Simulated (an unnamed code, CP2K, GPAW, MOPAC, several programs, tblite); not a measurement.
# Ga2SbP from cheap methods to r2SCAN, part 2 of 2

Aim: run Ga2SbP through methods of unlike cost and see what each gets, and at what price.

Several programs; a static lattice, no spin polarisation. The steps go on from the part before.

## Step 6: PBE/SZV (small basis, CP2K 2026.2)

The input, run.inp:

```
&GLOBAL
 PROJECT run
 RUN_TYPE ENERGY_FORCE
 PRINT_LEVEL LOW
&END GLOBAL
&FORCE_EVAL
 METHOD QS
 STRESS_TENSOR ANALYTICAL
 &DFT
  BASIS_SET_FILE_NAME BASIS_MOLOPT
  POTENTIAL_FILE_NAME GTH_POTENTIALS
  &QS
   EXTRAPOLATION USE_GUESS
  &END QS
  &MGRID
   CUTOFF 500
   REL_CUTOFF 50
  &END MGRID
  &XC
   &XC_FUNCTIONAL PBE
   &END XC_FUNCTIONAL
  &END XC
  &KPOINTS
   SCHEME MONKHORST-PACK 5 5 5
   SYMMETRY F
   FULL_GRID F
  &END KPOINTS
  &SCF
   ADDED_MOS 10
   EPS_SCF 1e-6
   MAX_SCF 80
   &DIAGONALIZATION
   &END DIAGONALIZATION
   &MIXING
    METHOD BROYDEN_MIXING
    ALPHA 0.3
   &END MIXING
   &SMEAR
    METHOD FERMI_DIRAC
    ELECTRONIC_TEMPERATURE [K] 232
   &END SMEAR
   &PRINT
    &ITERATION_INFO
    &END ITERATION_INFO
   &END PRINT
  &END SCF
  &PRINT
   &BAND_STRUCTURE
    FILE_NAME bands.bs
    ADDED_MOS 6
    &KPOINT_SET
     UNITS B_VECTOR
     SPECIAL_POINT 0.00000000 0.00000000 0.00000000
     NPOINTS 0
    &END KPOINT_SET
    &KPOINT_SET
     UNITS B_VECTOR
     SPECIAL_POINT -0.50000000 -0.50000000 -0.50000000
     NPOINTS 0
    &END KPOINT_SET
    &KPOINT_SET
     UNITS B_VECTOR
     SPECIAL_POINT -0.50000000 -0.18740128 -0.81259872
     NPOINTS 0
    &END KPOINT_SET
    &KPOINT_SET
     UNITS B_VECTOR
     SPECIAL_POINT -0.18740128 0.18740128 -0.50000000
     NPOINTS 0
    &END KPOINT_SET
    &KPOINT_SET
     UNITS B_VECTOR
     SPECIAL_POINT 0.00000000 0.00000000 -0.50000000
     NPOINTS 0
    &END KPOINT_SET
    &KPOINT_SET
     UNITS B_VECTOR
     SPECIAL_POINT 0.00000000 0.34370064 -0.34370064
     NPOINTS 0
    &END KPOINT_SET
    &KPOINT_SET
     UNITS B_VECTOR
     SPECIAL_POINT -0.34370064 0.00000000 -0.65629936
     NPOINTS 0
    &END KPOINT_SET
    &KPOINT_SET
     UNITS B_VECTOR
     SPECIAL_POINT -0.50000000 0.00000000 -0.50000000
     NPOINTS 0
    &END KPOINT_SET
    &KPOINT_SET
     UNITS B_VECTOR
     SPECIAL_POINT -0.20000000 -0.20000000 -0.20000000
     NPOINTS 0
    &END KPOINT_SET
    &KPOINT_SET
     UNITS B_VECTOR
     SPECIAL_POINT 0.25000000 0.00000000 0.00000000
     NPOINTS 0
    &END KPOINT_SET
    &KPOINT_SET
     UNITS B_VECTOR
     SPECIAL_POINT 0.00000000 0.25000000 0.00000000
     NPOINTS 0
    &END KPOINT_SET
    &KPOINT_SET
     UNITS B_VECTOR
     SPECIAL_POINT 0.00000000 0.00000000 0.25000000
     NPOINTS 0
    &END KPOINT_SET
    &KPOINT_SET
     UNITS B_VECTOR
     SPECIAL_POINT 0.25000000 0.25000000 0.00000000
     NPOINTS 0
    &END KPOINT_SET
    &KPOINT_SET
     UNITS B_VECTOR
     SPECIAL_POINT 0.25000000 0.00000000 0.25000000
     NPOINTS 0
    &END KPOINT_SET
    &KPOINT_SET
     UNITS B_VECTOR
     SPECIAL_POINT 0.00000000 0.25000000 0.25000000
     NPOINTS 0
    &END KPOINT_SET
    &KPOINT_SET
     UNITS B_VECTOR
     SPECIAL_POINT 0.25000000 0.25000000 0.25000000
     NPOINTS 0
    &END KPOINT_SET
   &END BAND_STRUCTURE
  &END PRINT
 &END DFT
 &SUBSYS
  &CELL
   A 7.11715461 0.00000000 0.00000000
   B 5.93596118 3.92660854 0.00000000
   C 5.93596118 1.78564231 3.49710397
  &END CELL
  &COORD
   SCALED
   P 0.00031035 0.00031035 0.00031035
   Sb 0.50040537 0.50040537 0.50040537
   Ga 0.63198301 0.63198301 0.63198301
   Ga 0.11730127 0.11730127 0.11730127
  &END COORD
  &KIND P
   BASIS_SET SZV-MOLOPT-SR-GTH
   POTENTIAL GTH-PBE
  &END KIND
  &KIND Sb
   BASIS_SET SZV-MOLOPT-SR-GTH
   POTENTIAL GTH-PBE
  &END KIND
  &KIND Ga
   BASIS_SET SZV-MOLOPT-SR-GTH
   POTENTIAL GTH-PBE
  &END KIND
 &END SUBSYS
 &PRINT
  &STRESS_TENSOR
  &END STRESS_TENSOR
  &FORCES
  &END FORCES
 &END PRINT
&END FORCE_EVAL
```

The run is started by

```sh
cp2k.psmp -i run.inp
```

The program printed, shortened:

```text
[...]
 CP2K| version string:                                       CP2K version 2026.2
[...]
                             - Atoms:                                          4
[...]
                             - Spherical basis functions:                     26
[...]
 Number of electrons:                                                         36
[...]
     1 NoMix/Diag. 0.30E+00     1.05066399      -161.1689000310 -1.61E+02
[...]
    12 Broy./Diag. 0.30E+00     0.00000033      -161.2620470560  1.16E-06
  *** SCF run converged in    12 steps ***
[...]
  Overlap energy of the core charge distribution:               0.00000001059420
  Self energy of the core charge distribution:               -222.94186508812214
  Core Hamiltonian energy:                                     65.01218769600412
  Hartree energy:                                              20.26483304085629
  Exchange-correlation energy:                                -23.59718605199072
  Electronic entropic energy:                                  -0.00001666336240
  Fermi energy:                                                 0.19138966871106
  Total energy:                                              -161.26204705602058
  Total energy (extrapolated to T->0):                       -161.26203872433936
[...]
 ENERGY| Total FORCE_EVAL ( QS ) energy [hartree]           -161.262041711045924
 FORCES| Atomic forces [hartree/bohr]
 FORCES|   Atom     x               y               z               |f|
 FORCES|      1 -3.32419625E-03 -1.00001395E-03 -6.12265742E-04   3.52493659E-03
 FORCES|      2 -9.82483139E-05 -2.95779738E-05 -1.80697086E-05   1.04183022E-04
 FORCES|      3 -7.00803800E-03 -2.10808882E-03 -1.29051723E-03   7.43115535E-03
 FORCES|      4  9.59726088E-03  2.88703292E-03  1.76740325E-03   1.01767426E-02
 FORCES| Sum    -8.33221683E-04 -2.50647827E-04 -1.53449423E-04
 FORCES| Total atomic force                                       8.83532361E-04
[...]
```

No gap; pressure 5.1 GPa.

Further single points at scaled volumes (the reference cell, shape and fractional coordinates held; logs not shown):

```tsv
volume (Å³/atom)	energy (meV/atom, from the lowest)
21.50	218.6
22.97	88.8
24.43	18.7
25.90	0.0
27.36	7.6
```

No fit is made from these points.

## Step 7: coarse PBE (low cutoff and mesh, the unnamed code)

The input, input.yaml:

```yaml
crystal:
  lattice:
    - [2.0502117291, 1.1836902937, 6.7118848974]
    - [-2.0502117291, 1.1836902937, 6.7118848974]
    - [0.0, -2.3673805874, 6.7118848974]
  atoms:
    - { symbol: P, position: [0.0003103521, 0.0003103521, 0.0003103521] }
    - { symbol: Sb, position: [0.5004053677, 0.5004053677, 0.5004053677] }
    - { symbol: Ga, position: [0.6319830139, 0.6319830139, 0.6319830139] }
    - { symbol: Ga, position: [0.1173012662, 0.1173012662, 0.1173012662] }
kpoints:
  mp_grid: { grid: [4, 4, 4] }
  band_path:
    path:
      - [0.0, 0.0, 0.0]
      - [-0.5, -0.5, -0.5]
      - [-0.5, -0.1874012787, -0.8125987213]
      - [-0.1874012787, 0.1874012787, -0.5]
      - [0.0, 0.0, -0.5]
      - [0.0, 0.3437006393, -0.3437006393]
      - [-0.3437006393, 0.0, -0.6562993607]
      - [-0.5, 0.0, -0.5]
      - [-0.2, -0.2, -0.2]
    npoints: 1
hamiltonian:
  xc: pbe
scf:
  occupations: { method: fermi_dirac, width: 0.02 }
  n_extra_bands: 5
output:
  forces: true
  stress: true
  eigenvalues: true
basis:
  ecutwfc: 260
```

The run is started by

```sh
dft run input.yaml --threads 2 --pin off --max-ram 2764MiB --backend cpu --events-out ev --progress --plain --runs-dir out
```

The program printed:

```text
Warning: basis.ecutwfc = 260 eV is below the records' recommended 420 eV, and the density's cutoff is lower with it unless basis.ecutrho_ratio is high enough to keep the records' density cutoff: compare with a run at a higher cutoff
Warning: RAYON_NUM_THREADS=2 ignored (pool sized by the plan → 2); use --threads N
basis.fft_grid_basis auto: the FFT boxes are laid along the combinations [[1, 0, -1], [0, 1, -1], [0, 0, 1]] of the cell's own vectors, 4.100, 4.100 and 7.117 Å long. The dense box has 24×24×40 points. Along the cell's own vectors, as sized, it would have 40×40×40, 2.78 times as many. Of the 6 symmetry operations that the crystal satisfies within crystal.symmetry.tolerance (time reversal apart; of a slab, those that keep its plane) the dense box along the cell's own vectors carries 6, and the one as laid loses 4 of those. basis.fft_grid_basis: typed keeps the cell's own vectors: state it where this run's energies or levels are differenced outside the engine with another run's, or held beside a run that keeps those vectors.
scf.n_extra_bands = 5 over 23 filled bands (N_el = 46.0): the run solves 28 bands
Engine: dft, aarch64-unknown-linux-gnu
Pseudopotentials: kind: paw
Pseudopotential: P, paw, valence charge 5, recommended cutoff 420 eV (normal), P.paw
Pseudopotential: Sb, paw, valence charge 15, recommended cutoff 420 eV (normal), Sb.paw
Pseudopotential: Ga, paw, valence charge 13, recommended cutoff 420 eV (normal), Ga.paw
Functional definition: PBE
  parameter kappa = 0.804
  parameter beta = 0.06672455060314922
  exchange = pbe_x(kappa = kappa, mu = beta*pi^2/3)
  correlation = pbe_c(beta = beta)
Crystal: 4 atoms, lattice volume = 97.731 Å³
Basis set: ecut = 260 eV, 923 PW (Γ), FFT grids on a1−a3, a2−a3, a3, exchange–correlation on 48×48×80 points (8 copies of the dense FFT grid, shifted against one another)
Bands: 28, of which v1, the nominal top of the filled ones, is band 23 counted from 1 (22 counted from 0)
Symmetry: 6 space group operations
Space group: R3m (ITA 160), of the structure as read, at distance tolerance 4.6e-5 Å
k-points: 13 of 64 (time reversal used)
Non-local potential: P, projectors of the file, l = 0: 2, l = 1: 2, l = 2: 2
Non-local potential: Sb, projectors of the file, l = 0: 2, l = 1: 2, l = 2: 2, l = 3: 2
Non-local potential: Ga, projectors of the file, l = 0: 2, l = 1: 2, l = 2: 3, l = 3: 1
PAW form: soft (Blöchl's): semilocal exchange-correlation on the pseudo side does not see the compensation charge
PAW one-centre angular grid: P, 110 points (default); XC on 64 Gauss nodes
PAW one-centre angular grid: Sb, 590 points (default); XC on 64 Gauss nodes
PAW one-centre angular grid: Ga, 590 points (default); XC on 64 Gauss nodes
Initial density: superposition of atomic densities (neutral atoms: chi_scale 0, normalization atom), corrected by the library's trained network
Initial wavefunctions: pseudopotential atomic-orbital guess
Functional: x = pbe(κ = 0.804, μ = 0.2195149727645171), c = pbe(β = 0.06672455060314922)
SCF iter   1: F=—  HF=-14804.562911 eV  |F-HF|=—  |Δ(HF+E_count)|=         —  Δρ=7.61e-3  dr2=2.46e-2  ethr=1.77e-3  ⟨swp⟩=6.9  Hψ=1659  notcnv=0
preconditioner: auto → LDOS  [insulator: Δε(μ)=0.197 eV  Ē_g=13.806 eV  σ=0.020 eV  W_gap=0.60  n_scr=28 (ndim 8)  ℏωp=22.5 eV  f_vac=0.051  D(μ)=1.03/eV (n_scr^D=2)  ε∞_Penn≈3.7  β→1.0]
SCF iter   2: F=—  HF=-14804.612848 eV  |F-HF|=—  |Δ(HF+E_count)|=   4.99e-2  Δρ=2.08e-2  dr2=2.46e-1  ethr=5.36e-5  ⟨swp⟩=3.8  Hψ=1125  notcnv=0  defer=9
SCF iter   3: F=—  HF=-14804.380068 eV  |F-HF|=—  |Δ(HF+E_count)|=   2.33e-1  Δρ=1.71e-3  dr2=4.10e-3  ethr=5.36e-5  ⟨swp⟩=4.1  Hψ=910  notcnv=0  defer=9
SCF iter   4: F=—  HF=-14804.375864 eV  |F-HF|=—  |Δ(HF+E_count)|=   4.20e-3  Δρ=4.35e-4  dr2=2.92e-4  ethr=8.91e-6  ⟨swp⟩=2.2  Hψ=647  notcnv=0  defer=9
SCF iter   5: F=—  HF=-14804.375746 eV  |F-HF|=—  |Δ(HF+E_count)|=   1.17e-4  Δρ=1.15e-4  dr2=4.08e-5  ethr=6.35e-7  ⟨swp⟩=2.4  Hψ=672  notcnv=0  defer=9
SCF iter   6: F=—  HF=-14804.375771 eV  |F-HF|=—  |Δ(HF+E_count)|=   2.44e-5  Δρ=3.88e-5  dr2=3.16e-6  ethr=8.87e-8  ⟨swp⟩=3.7  Hψ=743  notcnv=0  defer=9
SCF iter   7: F=—  HF=-14804.375770 eV  |F-HF|=—  |Δ(HF+E_count)|=   8.48e-8  Δρ=1.28e-5  dr2=2.15e-7  ethr=6.88e-9  ⟨swp⟩=3.0  Hψ=666  notcnv=0  defer=9
SCF iter   8: F=-14804.375770 eV  HF=-14804.375770 eV  |F-HF|=5.38e-9  |Δ(HF+E_count)|=  5.57e-10  Δρ=3.90e-6  dr2=1.07e-8  ethr=2.17e-10  ⟨swp⟩=8.6  Hψ=1615  notcnv=0
SCF 1 converged in 8 iterations: F = -14804.375770 eV  dr2 = 1.07e-8
NSCF: frozen V_eff on 9 k-points
SCF converged after 8 iterations
Free energy (F): -14804.375770 eV
Harris-Foulkes:  -14804.375770 eV  (|F-HF|=5.38e-9)
Internal energy: -14804.374357 eV  (E = F + TS)
E sigma→0 (E₀):  -14804.375064 eV
Entropy (-TS):   -0.001414 eV (-0.353 meV/atom)
Fermi energy:    7.885557 eV
--- Per-component energies (eV) ---
  E_band       = -333.934969
  E_kinetic    = 513.724018
  E_local      = -6242.265946  (includes V_loc(G=0)·N_el)
  E_nonlocal   = 1268.189378
  E_hartree    = 2888.843361
  E_xc         = -337.811997
  E_vxc        = -272.588141  (∫ρ·V_xc dr)
  E_paw        = -9146.640583  (= ΣΔE_a)
  E_vpaw       = -1378.643625  (= ΣTr[D̂ρ^β])
  E_aug_tail   = -0.037506  (compensation charges beyond the density's cutoff)
  E_ewald      = -3748.375081
  E_smearing   = -0.001414  (= −TS)
  E_closure    = 0.000000  (closes the sum)
  Σ components = -14804.375770   (vs F -14804.375770, Δ=0.00e0)
--- Forces (eV/Å), atoms counted from 1 ---
  atom   1  P      0.00000000     0.00000000    -0.10655679
  atom   2  Sb     0.00000000    -0.00000000     0.06321129
  atom   3  Ga     0.00000000     0.00000000     0.07191195
  atom   4  Ga     0.00000000    -0.00000000    -0.02857292
  max |Σ_I F_I| component: 6.48e-6 eV/Å
--- Stress (GPa, compression-positive) ---
        2.392317       0.000000       0.000000
        0.000000       2.392317      -0.000000
        0.000000      -0.000000       1.844049
  P = ⅓ Tr σ = 2.2096 GPa (22.096 kbar)
--- Band table (eV; the first three rows and the last of 13) ---
[... 4 lines left out ...]
```

Wall time 1.8 s (2 threads of Arm Neoverse V1, shared host); peak memory 0.3 GiB.

No gap; pressure 2.2 GPa.

Further single points at scaled volumes (the reference cell, shape and fractional coordinates held; logs not shown):

```tsv
volume (Å³/atom)	energy (meV/atom, from the lowest)
22.48	82.0
23.46	23.0
24.43	6.2
25.41	2.4
26.39	0.0
27.36	13.1
```

No fit is made from these points.

## Step 8: r2SCAN (plane waves, the unnamed code)

input.yaml, as its differences from that of step 7:

```diff
@@ -11,3 +11,3 @@
 kpoints:
-  mp_grid: { grid: [4, 4, 4] }
+  mp_grid: { grid: [8, 8, 8] }
   band_path:
@@ -25,3 +25,3 @@
 hamiltonian:
-  xc: pbe
+  xc: r2scan
 scf:
@@ -33,3 +33 @@
   eigenvalues: true
-basis:
-  ecutwfc: 260
```

The run is started by

```sh
dft run input.yaml --threads 2 --pin off --max-ram 2764MiB --backend cpu --events-out ev --progress --plain --runs-dir out
```

The program printed, shortened:

```text
Warning: RAYON_NUM_THREADS=2 ignored (pool sized by the plan → 2); use --threads N
[...]
scf.n_extra_bands = 5 over 23 filled bands (N_el = 46.0): the run solves 28 bands
[...]
[... 1 set-up line as earlier in the session ...]
Pseudopotential: P, paw, valence charge 5, recommended cutoff 500 eV (meta_gga), P.paw
Pseudopotential: Sb, paw, valence charge 15, recommended cutoff 500 eV (meta_gga), Sb.paw
Pseudopotential: Ga, paw, valence charge 13, recommended cutoff 500 eV (meta_gga), Ga.paw
Functional definition: r2SCAN
[...]
Crystal: 4 atoms, lattice volume = 97.731 Å³
Basis set: ecut = 500 eV, 2467 PW (Γ), FFT grids on a1−a3, a2−a3, a3, exchange–correlation on 120×120×216 points (64 copies of the dense FFT grid, shifted against one another)
Bands: 28, of which v1, the nominal top of the filled ones, is band 23 counted from 1 (22 counted from 0)
[... 1 set-up line as earlier in the session ...]
[...]
SCF iter   8: F=-14839.980377 eV  HF=-14839.980377 eV  |F-HF|=1.59e-8  |Δ(HF+E_count)|=   8.31e-8  Δρ=4.31e-6  dr2=1.57e-8  dr2_τ=8.14e-10  ethr=2.17e-10  ⟨swp⟩=10.4  Hψ=8368  notcnv=0
[...]
NSCF: frozen V_eff on 9 k-points
SCF converged after 8 iterations
Free energy (F): -14839.980377 eV
[...]
E sigma→0 (E₀):  -14839.980265 eV
Entropy (-TS):   -0.000224 eV (-0.056 meV/atom)
Fermi energy:    7.758063 eV
[...]
--- Forces (eV/Å), atoms counted from 1 ---
  atom   1  P      0.00000000     0.00000000     0.00544265
  atom   2  Sb     0.00000000    -0.00000000    -0.00297451
  atom   3  Ga    -0.00000000     0.00000000    -0.01077452
  atom   4  Ga     0.00000000     0.00000000     0.00832444
[...]
--- Stress (GPa, compression-positive) ---
       -0.087849       0.000000       0.000000
        0.000000      -0.087849      -0.000000
        0.000000      -0.000000       0.052822
  P = ⅓ Tr σ = -0.0410 GPa (-0.410 kbar)
--- Band table (eV; the first three rows and the last of 65) ---
[... band rows left out ...]
[...]
```

Wall time 28 s (2 threads of Arm Neoverse V1, shared host); peak memory 0.6 GiB.

No gap; pressure 0.0 GPa.

An earlier relaxation at this level, not shown, gives 24.43 Å³ an atom.

Further single points at scaled volumes (its own cell, shape and fractional coordinates held; logs not shown):

```tsv
volume (Å³/atom)	energy (meV/atom, from the lowest)
22.97	20.4
23.70	4.8
24.43	0.0
25.17	4.4
25.90	16.4
```

A third-order Birch-Murnaghan fit gives V₀ = 24.43 Å³ an atom and B₀ = 66 GPa, with shape and fractional coordinates held.

## Step 9: The ladder

Run the same way but not shown above: GFN2-xTB (tblite), PBE/DZVP, PBE.

Gap and time are those of the single point on the reference cell; the volume comes from each method's relaxation, or else from its energy curve; the modulus is at fixed shape. Times are rough (shared host).

```tsv
method	kind	gap (eV)	volume (Å³/atom)	B₀ (GPa)	atoms computed	CPU time
PM6	semi-empirical	–	–	–	108	–
PM7	semi-empirical	–	–	–	108	–
GFN1-xTB (tblite)	tight binding	0.00	26.29	61	108	–
GFN2-xTB (tblite)	tight binding	0.88	–	–	108	–
PBE/DZVP	small basis	0.00	–	–	4	–
PBE/single-zeta	small basis	0.00	–	–	4	–
PBE/SZV	small basis	0.00	–	–	4	–
coarse PBE	low cutoff and mesh	0.00	–	–	4	3.3 s
PBE	plane waves	0.00	25.28	56	4	24 s
r2SCAN	plane waves	0.00	24.43	66	4	56 s
```

## Step 10: Outcome

What follows sums up all 2 parts.

| quantity | value |
| --- | --- |
| r2SCAN | no gap, 24.43 Å³/atom, B₀ 66 GPa |
| gap: nearest and farthest of the other methods | GFN1-xTB (tblite), PBE/DZVP, PBE/single-zeta, PBE/SZV, coarse PBE (about 0.00 eV off); GFN2-xTB (tblite) (+0.88 eV) |

**Reading.** For the gap (full PBE left aside), GFN1-xTB (tblite), PBE/DZVP, PBE/single-zeta, PBE/SZV, coarse PBE tie for nearest to r2SCAN; GFN2-xTB (tblite) is farthest. A minimal basis or a coarse cutoff and mesh shifts results by its own error, so closeness to r2SCAN can be chance. Cluster runs see only the k-points that fold onto the zone centre, so their gaps can miss the band edges. PM7, PM6 ended in an unphysical state and are left out of the comparison. No volume is given for GFN2-xTB (tblite), PBE/DZVP, PBE/single-zeta, PBE/SZV, coarse PBE, which can hide a larger miss. Overlaps count as a gap of zero in the misses; they are PBE/DZVP -0.07, coarse PBE -0.03, PBE -0.08 eV. GFN2-xTB (tblite) disagrees with r2SCAN even on whether there is a gap. Semilocal functionals can close a small real gap, so r2SCAN's «no gap» may be its own error. r2SCAN is a yardstick, not the truth. Spin-orbit coupling is left out throughout.
